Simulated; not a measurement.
Theory: DFT PBE, scalar-relativistic, plane waves, PAW. Settings: cutoff 420 eV, Γ-centred meshes spaced at most about 0.3 Å⁻¹, and about 0.25 Å⁻¹ or finer for metals (2π included), Gaussian smearing. Spin is collinear in cells that carry moments; the others ran without spin or lost their moments.

These are static total energies at zero pressure.

Question: Which of these relaxed structures of CoW₃ is the lowest in energy?
A.
(no moments)
```xyz
4
Lattice="2.6844 0.0000 0.0000 0.0000 2.6844 0.0000 0.0000 0.0000 8.2072" Properties=species:S:1:pos:R:3 pbc="T T T"
Co    0.0000    0.0000    0.0000
W     1.3422    1.3422    1.8159
W     0.0000    0.0000    4.1036
W     1.3422    1.3422    6.3913
```

B.
(parallel moments up to 1.4 μB)
```xyz
4
Lattice="4.3230 0.0000 0.0000 0.0000 4.3230 0.0000 0.0000 0.0000 3.2053" Properties=species:S:1:pos:R:3 pbc="T T T"
Co    0.0000    0.0000    0.0000
W     2.1615    2.1615    0.0000
W     2.1615    0.0000    1.6026
W     0.0000    2.1615    1.6026
```

Answer: A. The other, B, lies 34 meV/atom higher. Forms: A P4/mmm; B P4/mmm. Counting all near atoms (those within 1.25 times the shortest distance at each site; a plus sign parts nearer from farther groups; a slash parts the counts of unlike sites): A has Co 12, W 4+8/8+4; B has Co 8+6, W 8+6. Both come from invented guesses. Shaken at random and relaxed again, B came back. Even the lowest of the cells shown lies +0.17 eV/atom against the elements.

These runs have no spin–orbit coupling, which can matter for W. The magnetic state reached may not be the lowest. Cells without such a test can be saddle points. Some types were kept out of the candidates beforehand, so the set may lack a known form.
